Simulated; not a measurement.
Input

```yaml
crystal:
  lattice:
    - [2.9658894142, 0.0, 0.0]
    - [-1.4829447071, 2.5685355775, 0.0]
    - [0.0, 0.0, 5.8021649622]
  atoms:
    - { symbol: Cd, position: [0.3333333333, 0.6666666667, 0.25] }
    - { symbol: Cd, position: [0.6666666667, 0.3333333333, 0.75] }
hamiltonian:
  xc: pbesol
  pseudopotentials:
    kind: paw
    paw:
      Cd: "pseudopotentials/Cd.paw"
basis:
  ecutwfc: 420
  fft_grid_basis: typed
kpoints:
  mp_grid: { grid: [20, 20, 9], shift: [0, 0, 0] }
magnetization:
  spin_polarized: false
scf:
  occupations: { method: fermi_dirac, width: 0.1 }
output:
  stress: true
```

Output

```
Warning: the record states the generating functional pbe (its physics header spells it `PBE`), which answers neither for hamiltonian.xc's functional nor for the pbesol family's — results may be inconsistent (PPs are generated against a specific XC)
Engine: dft, aarch64-unknown-linux-gnu
Pseudopotentials: kind: paw
Pseudopotential: Cd, paw, valence charge 20, recommended cutoff 420 eV (normal) 
Functional definition: PBEsol
  exchange = pbesol_x
  correlation = pbesol_c
Crystal: 2 atoms, lattice volume = 44.201 Å³
Basis set: ecut = 420 eV, 835 PW (Γ)
Bands: 24, of which v1, the nominal top of the filled ones, is band 20 counted from 1 (19 counted from 0)
Symmetry: 24 space group operations
Space group: P63/mmc (ITA 194), of the structure as read, at distance tolerance 3.5e-5 Å
k-points: 220 of 3600
Non-local potential: Cd, projectors of the file, l = 0: 3, l = 1: 2, l = 2: 2, l = 3: 1
PAW form: soft (Blöchl's): semilocal exchange-correlation on the pseudo side does not see the compensation charge
PAW frozen core: Cd, regenerated for the run's functional, and the local potential with it (the file was generated under x = pbe(κ = 0.804, μ = 0.2195149727645171), c = pbe(β = 0.06672455060314922))
PAW one-centre angular grid: Cd, 590 points (default); XC on 64 Gauss nodes
Initial density: superposition of atomic densities (neutral atoms: chi_scale 0, normalization atom), corrected by the library's trained network
Initial wavefunctions: pseudopotential atomic-orbital guess
Functional: x = pbesol(κ = 0.804, μ = 0.12345679012345678), c = pbesol(β = 0.046)
SCF iter   1: F=—  HF=-16368.116019 eV  |F-HF|=—  |Δ(HF+E_count)|=         —  Δρ=5.67e-3  dr2=1.29e-2  ethr=1.77e-3  ⟨swp⟩=5.7  Hψ=20177  notcnv=0
SCF iter   2: F=—  HF=-16368.112630 eV  |F-HF|=—  |Δ(HF+E_count)|=   3.39e-3  Δρ=1.75e-3  dr2=1.71e-3  ethr=3.22e-5  ⟨swp⟩=2.6  Hψ=10293  notcnv=0
SCF iter   3: F=—  HF=-16368.112087 eV  |F-HF|=—  |Δ(HF+E_count)|=   5.43e-4  Δρ=6.70e-4  dr2=2.35e-4  ethr=4.26e-6  ⟨swp⟩=2.0  Hψ=7026  notcnv=0
SCF iter   4: F=—  HF=-16368.112015 eV  |F-HF|=—  |Δ(HF+E_count)|=   7.14e-5  Δρ=1.56e-4  dr2=1.13e-5  ethr=5.89e-7  ⟨swp⟩=2.2  Hψ=7778  notcnv=0
SCF iter   5: F=—  HF=-16368.112013 eV  |F-HF|=—  |Δ(HF+E_count)|=   2.74e-6  Δρ=3.68e-5  dr2=5.54e-7  ethr=2.83e-8  ⟨swp⟩=2.5  Hψ=7922  notcnv=0
SCF iter   6: F=-16368.112013 eV  HF=-16368.112013 eV  |F-HF|=2.06e-9  |Δ(HF+E_count)|=   6.23e-8  Δρ=4.61e-6  dr2=9.71e-9  ethr=2.50e-10  ⟨swp⟩=4.0  Hψ=17700  notcnv=0
SCF 1 converged in 6 iterations: F = -16368.112013 eV  dr2 = 9.71e-9
SCF converged after 6 iterations
Free energy (F): -16368.112013 eV
Harris-Foulkes:  -16368.112013 eV  (|F-HF|=2.06e-9)
Internal energy: -16368.095178 eV  (E = F + TS)
E sigma→0 (E₀):  -16368.103596 eV
Entropy (-TS):   -0.016834 eV (-8.417 meV/atom)
Fermi energy:    14.086965 eV
--- Per-component energies (eV) ---
  E_band       = -809.388084
  E_kinetic    = 1009.209382
  E_local      = -5982.294118  (includes V_loc(G=0)·N_el)
  E_nonlocal   = 70.346532
  E_hartree    = 2805.778479
  E_xc         = -351.486576
  E_vxc        = -442.845699  (∫ρ·V_xc dr)
  E_paw        = -8025.144366  (= ΣΔE_a)
  E_vpaw       = -1075.355303  (= ΣTr[D̂ρ^β])
  E_aug_tail   = 0.000026  (compensation charges beyond the density's cutoff)
  E_ewald      = -5895.188456
  E_core_change = 0.683919  (= ΣΔE_core)
  E_smearing   = -0.016834  (= −TS)
  E_closure    = -0.000000  (closes the sum)
  Σ components = -16368.112013   (vs F -16368.112013, Δ=0.00e0)
--- Stress (GPa, compression-positive) ---
       -2.171547      -0.000000       0.000000
       -0.000000      -2.171547       0.000000
        0.000000       0.000000      -1.923437
  P = ⅓ Tr σ = -2.0888 GPa (-20.888 kbar)
```

A run of the PBEsol equation of state behind this (2 atoms in its input) took 4 s (wall time) on 4 threads (processor not recorded). The program was a development build.
